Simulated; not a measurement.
All numbers below come from DFT PBE, scalar-relativistic, plane waves, PAW. Settings: cutoff 420 eV, Γ-centred meshes spaced at most about 0.3 Å⁻¹, and about 0.25 Å⁻¹ or finer for metals (2π included), Gaussian smearing. Cells run with spin keep no moment; the others have no spin polarisation.

These are static total energies at zero pressure.

**Question.** Order these relaxed structures of Ca2RuO3 by energy, lowest first, with the energy over the lowest of them.
A.

```
CELL_PARAMETERS angstrom
-1.68667 2.32895 4.71067
1.68667 -2.32895 4.71067
1.68667 2.32895 -4.71067
ATOMIC_POSITIONS crystal
Ca 0.66658 0.66658 0.00000
Ca 0.33343 0.33343 0.00000
Ru 0.00000 0.00000 0.00000
O 0.85056 0.35056 0.50000
O 0.14944 0.64944 0.50000
O 0.50000 0.00000 0.50000
```

B.

```
CELL_PARAMETERS angstrom
3.37612 0.00000 0.00000
-1.68806 2.92381 0.00000
0.00000 0.00000 7.47772
ATOMIC_POSITIONS crystal
Ca 0.33333 0.66667 0.31220
Ca 0.66667 0.33333 0.68780
Ru 0.00000 0.00000 0.00000
O 0.33333 0.66667 0.87283
O 0.66667 0.33333 0.12717
O 0.00000 0.00000 0.50000
```

C.

```
CELL_PARAMETERS angstrom
-1.64697 1.87130 6.40681
1.64697 -1.87130 6.40681
1.64697 1.87130 -6.40681
ATOMIC_POSITIONS crystal
Ca 0.34540 0.34540 0.00000
Ca 0.65460 0.65460 0.00000
Ru 0.00000 0.00000 0.00000
O 0.50000 0.00000 0.50000
O 0.83404 0.83404 0.00000
O 0.16596 0.16596 0.00000
```

**Answer.** C (0 meV/atom), B (80 meV/atom), A (150 meV/atom). Forms: C Immm; B P-3m1; A Immm. Counting O atoms around Ca and Ru (those within 1.25 times the shortest such distance or 1.15 times the sum of covalent radii; a plus sign parts nearer from farther groups): C has Ca 7, Ru 2+2; B has Ca 6, Ru 6; A has Ca 6, Ru 6. All come from invented guesses.

A magnetic state wasn't ruled out in cells without spin, among them Immm at 13.2 Å³/atom. Cells relaxed within their symmetry can be saddle points. Some types were kept out of the candidates beforehand, so the set may lack a known form.
